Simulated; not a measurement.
Input

```yaml
crystal:
  lattice:
    - [4.7452761743, 0.0, 0.0]
    - [0.0, 4.7452761743, 0.0]
    - [0.0, 0.0, 4.7452761743]
  atoms:
    - { symbol: Rb, position: [0.0, 0.0, 0.0] }
hamiltonian:
  xc: pbe
  pseudopotentials:
    kind: paw
    paw:
      Rb: "pseudopotentials/Rb.paw"
basis:
  ecutwfc: 420
  fft_grid_basis: typed
kpoints:
  mp_grid: { grid: [11, 11, 11], shift: [0, 0, 0] }
magnetization:
  spin_polarized: false
scf:
  occupations: { method: fermi_dirac, width: 0.1 }
output:
  stress: true
```

Output

```
Engine: dft, x86_64-unknown-linux-gnu
Pseudopotentials: kind: paw
Pseudopotential: Rb, paw, valence charge 9, recommended cutoff 420 eV (normal) 
Functional definition: PBE
  parameter kappa = 0.804
  parameter beta = 0.06672455060314922
  exchange = pbe_x(kappa = kappa, mu = beta*pi^2/3)
  correlation = pbe_c(beta = beta)
Crystal: 1 atoms, lattice volume = 106.852 Å³
Basis set: ecut = 420 eV, 2103 PW (Γ)
Bands: 9, of which v1, the nominal top of the filled ones, is band 5 counted from 1 (4 counted from 0)
Symmetry: 48 space group operations
Space group: Pm-3m (ITA 221), of the structure as read, at distance tolerance 4.7e-5 Å
k-points: 56 of 1331
Non-local potential: Rb, projectors of the file, l = 0: 3, l = 1: 2, l = 2: 2
PAW form: soft (Blöchl's): semilocal exchange-correlation on the pseudo side does not see the compensation charge
PAW one-centre angular grid: Rb, 110 points (default); XC on 64 Gauss nodes
Initial density: superposition of atomic densities (neutral atoms: chi_scale 0, normalization atom), corrected by the library's trained network
Initial wavefunctions: pseudopotential atomic-orbital guess
Functional: x = pbe(κ = 0.804, μ = 0.2195149727645171), c = pbe(β = 0.06672455060314922)
SCF iter   1: F=—  HF=-3267.265356 eV  |F-HF|=—  |Δ(HF+E_count)|=         —  Δρ=3.93e-4  dr2=4.76e-4  ethr=1.77e-3  ⟨swp⟩=8.4  Hψ=4203  notcnv=0
SCF iter   2: F=—  HF=-3267.265839 eV  |F-HF|=—  |Δ(HF+E_count)|=   4.83e-4  Δρ=2.67e-4  dr2=2.59e-4  ethr=5.29e-6  ⟨swp⟩=2.5  Hψ=1229  notcnv=0
SCF iter   3: F=—  HF=-3267.265770 eV  |F-HF|=—  |Δ(HF+E_count)|=   6.90e-5  Δρ=7.09e-5  dr2=1.03e-5  ethr=2.87e-6  ⟨swp⟩=2.6  Hψ=722  notcnv=0
SCF iter   4: F=—  HF=-3267.265770 eV  |F-HF|=—  |Δ(HF+E_count)|=   2.58e-7  Δρ=1.07e-5  dr2=1.75e-7  ethr=1.14e-7  ⟨swp⟩=1.6  Hψ=571  notcnv=0
iter 5 did not close the SCF: its close was put off for the readings that it lacked (scf_convergence_deferred on its scf_iter line)
SCF iter   5: F=-3267.265770 eV  HF=-3267.265770 eV  |F-HF|=8.19e-12  |Δ(HF+E_count)|=   3.71e-8  Δρ=6.30e-7  dr2=6.11e-10  ethr=1.95e-9  ⟨swp⟩=2.4  Hψ=667  notcnv=0
SCF iter   6: F=-3267.265770 eV  HF=-3267.265770 eV  |F-HF|=2.73e-11  |Δ(HF+E_count)|=  1.44e-10  Δρ=2.30e-7  dr2=4.91e-11  ethr=6.79e-12  ⟨swp⟩=1.8  Hψ=1561  notcnv=0
SCF 1 converged in 6 iterations: F = -3267.265770 eV  dr2 = 4.91e-11
SCF converged after 6 iterations
Free energy (F): -3267.265770 eV
Harris-Foulkes:  -3267.265770 eV  (|F-HF|=2.73e-11)
Internal energy: -3267.235656 eV  (E = F + TS)
E sigma→0 (E₀):  -3267.250713 eV
Entropy (-TS):   -0.030114 eV (-30.114 meV/atom)
Fermi energy:    1.338356 eV
--- Per-component energies (eV) ---
  E_band       = -125.884517
  E_kinetic    = 190.451954
  E_local      = -752.934568  (includes V_loc(G=0)·N_el)
  E_nonlocal   = 173.566087
  E_hartree    = 217.438292
  E_xc         = -129.043653
  E_vxc        = -134.878745  (∫ρ·V_xc dr)
  E_paw        = -2618.015170  (= ΣΔE_a)
  E_vpaw       = -36.965656  (= ΣTr[D̂ρ^β])
  E_aug_tail   = -0.000001  (compensation charges beyond the density's cutoff)
  E_ewald      = -348.698599
  E_smearing   = -0.030114  (= −TS)
  E_closure    = 0.000000  (closes the sum)
  Σ components = -3267.265770   (vs F -3267.265770, Δ=0.00e0)
--- Stress (GPa, compression-positive) ---
       -0.135359      -0.000000       0.000000
        0.000000      -0.135359       0.000000
        0.000000       0.000000      -0.135359
  P = ⅓ Tr σ = -0.1354 GPa (-1.354 kbar)
```

Time and hardware: the PBE equation of state behind this took 3.2 s (wall time) on one thread (processor not recorded). The program was a development build.
